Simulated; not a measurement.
Input and command of a calculation (plane waves; scalar-relativistic PAW potentials unless the input names others):

```yaml
crystal:
  lattice:
    - [11.0058618613, 0.0, 0.0]
    - [0.0, 3.5442578744, 0.0]
    - [0.0, 0.0, 7.5550680738]
  atoms:
    - { symbol: Rb, position: [0.1908642155, 0.25, 0.0509141922] }
    - { symbol: Rb, position: [0.8091357845, 0.75, 0.9490858078] }
    - { symbol: Rb, position: [0.3091357845, 0.75, 0.5509141922] }
    - { symbol: Rb, position: [0.6908642155, 0.25, 0.4490858078] }
    - { symbol: Re, position: [0.0112935255, 0.25, 0.5946565883] }
    - { symbol: Re, position: [0.9887064745, 0.75, 0.4053434117] }
    - { symbol: Re, position: [0.4887064745, 0.75, 0.0946565883] }
    - { symbol: Re, position: [0.5112935255, 0.25, 0.9053434117] }
basis:
  ecutwfc: 420
kpoints:
  mp_grid: { grid: [4, 10, 6] }
hamiltonian:
  xc: pbe
scf:
  occupations: { method: gaussian, width: 0.1 }
  max_iter: "yes please"
output:
  forces: true
  eigenvalues: true
  stress: true
```

```bash
dft run input.yaml --threads 1 --pin off --max-ram 2560MiB --backend cpu --events-out ev --progress --plain --runs-dir out
```

What is wrong with this input?

The program refuses it, because of a value of the wrong type (scf.max_iter: not typed → "yes please"). Without that key it is accepted.

Abridged log:
```
Error: YAML parse error: error: line 23 column 13: invalid u64
  --> <input>:23:13
   |
21 | scf:
22 |   occupations: { method: gaussian, width: 0.1 }
23 |   max_iter: "yes please"
   |             ^ invalid u64
24 | output:
25 |   forces: true
   |
```